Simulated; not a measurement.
The calculation used an electronic-structure code, DFT PBE, scalar-relativistic, plane waves, PAW. All cells share a 420 eV cutoff and Γ-centred k meshes spaced at most about 0.3 Å⁻¹ (about 0.25 or finer for metals, 2π included). Spin is collinear in cells that carry moments; the others ran without spin or lost their moments.

Temperature and zero-point effects are left out.

Compare these two cells of Sc4Mo, each relaxed at this level.

A. (no moments)

```
Sc Mo
1.0
    -3.17907    3.17907    3.17907
     3.17907   -3.17907    3.17907
     3.17907    3.17907   -3.17907
Sc Mo
4 1
Direct
  0.50000 0.50000 0.50000
  0.00000 0.00000 0.50000
  0.00000 0.50000 0.00000
  0.50000 0.00000 0.00000
  0.00000 0.00000 0.00000
```

B. (parallel moments up to 0.4 μB, small opposite ones on other atoms)

```
Sc Mo
1.0
     4.91147    0.00000    0.00000
    -2.45574    4.25346    0.00000
     0.00000    0.00000    5.74485
Sc Mo
4 1
Direct
  0.33333 0.66667 0.50000
  0.66667 0.33333 0.50000
  0.33333 0.66667 0.00000
  0.66667 0.33333 0.00000
  0.00000 0.00000 0.50000
```

Question: Which would you expect to be lower, and how large is the difference?

Answer: A is lower, by 0.36 eV/atom. A has space group Im-3m (No. 229), 25.7 Å³/atom and no gap on its mesh; B has space group P6/mmm (No. 191), 24.0 Å³/atom and no gap. Counting all near atoms (those within 1.25 times the shortest distance at each site; a plus sign parts nearer from farther groups; a slash parts the counts of unlike sites), A has Sc 2+6, Mo 8 and B has Sc 5/8, Mo 6. Their magnetic states differ too. The lower one is the more open, so pressure narrows the difference. Even the lower one lies +0.57 eV/atom against the reference forms of the elements (uncorrected), so neither is stable at this level. In A, around Sc lie 2 Mo at 2.75 Å and 6 Sc at 3.18 Å; around Mo lie 8 Sc at 2.75 Å. In B, Sc on its first site has 5 Sc at 2.84–2.87 Å and 3 Mo at 2.84 Å; around Sc on its second site lie 5 Sc at 2.84–2.87 Å; Mo has 6 Sc at 2.84 Å. Both come from invented guesses. The lowest form computed isn't among them: it has space group P-3m1 (No. 164), 22.4 Å³/atom and lies 0.37 eV/atom below the best shown.

The magnetic state reached may not be the lowest. Cells relaxed within their symmetry can be saddle points. Some structure types and database cells were kept out of the candidates from the start, so a known form may be missing.
